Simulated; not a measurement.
All numbers below come from DFT PBE, scalar-relativistic, plane waves, PAW. Settings: cutoff 420 eV, Γ-centred meshes spaced at most about 0.3 Å⁻¹ (2π included), Gaussian smearing. No spin polarisation.

These are static total energies at zero pressure.

Two forms of ZnCd3Se2S2 were relaxed alike.

A.

```yaml
crystal:
  lattice:
    - [4.18129, 0.00000, 0.00000]
    - [0.00000, 4.18129, 0.00000]
    - [0.00000, 0.00000, 11.97117]
  atoms:
    - { symbol: Zn, position: [0.00000, 0.00000, 0.00000] }
    - { symbol: Cd, position: [0.50000, 0.50000, 0.77412] }
    - { symbol: Cd, position: [0.50000, 0.50000, 0.22588] }
    - { symbol: Cd, position: [0.00000, 0.00000, 0.50000] }
    - { symbol: Se, position: [0.50000, 0.00000, 0.63707] }
    - { symbol: Se, position: [0.00000, 0.50000, 0.36293] }
    - { symbol: S, position: [0.00000, 0.50000, 0.89893] }
    - { symbol: S, position: [0.50000, 0.00000, 0.10107] }
```

B.

```yaml
crystal:
  lattice:
    - [4.19340, 0.00000, 0.00000]
    - [0.00000, 4.19340, 0.00000]
    - [0.00000, 0.00000, 11.94620]
  atoms:
    - { symbol: Zn, position: [0.00000, 0.00000, 0.00000] }
    - { symbol: Cd, position: [0.50000, 0.50000, 0.74829] }
    - { symbol: Cd, position: [0.00000, 0.00000, 0.50000] }
    - { symbol: Cd, position: [0.50000, 0.50000, 0.25171] }
    - { symbol: Se, position: [0.00000, 0.50000, 0.11441] }
    - { symbol: Se, position: [0.50000, 0.00000, 0.88559] }
    - { symbol: S, position: [0.00000, 0.50000, 0.62407] }
    - { symbol: S, position: [0.50000, 0.00000, 0.37593] }
```

**Question.** Which arrangement of the elements on these sites is preferred, and by what margin?

**Answer.** They are level within the accuracy (1 meV/atom apart, with A the lower in these runs). The two share one framework of sites and differ in which element sits where. A has space group P-4m2 (No. 115), 26.2 Å³/atom and a gap of 0.78 eV on its mesh; B has space group P-4m2 (No. 115), 26.3 Å³/atom and a gap of 0.81 eV. Counting S or Se atoms around Cd and Zn (for each partner element, those within 1.25 times its shortest distance or 1.15 times the sum of covalent radii, where it is the nearest in units of that sum or under 1.3), A and B both have Zn 4, Cd 4. Both come from invented guesses. The lowest form computed isn't among them: it has space group Pmn2_1 (No. 31), 26.2 Å³/atom and lies 11 meV/atom below the best shown.

Kohn–Sham gaps at this level usually fall short of measured ones.
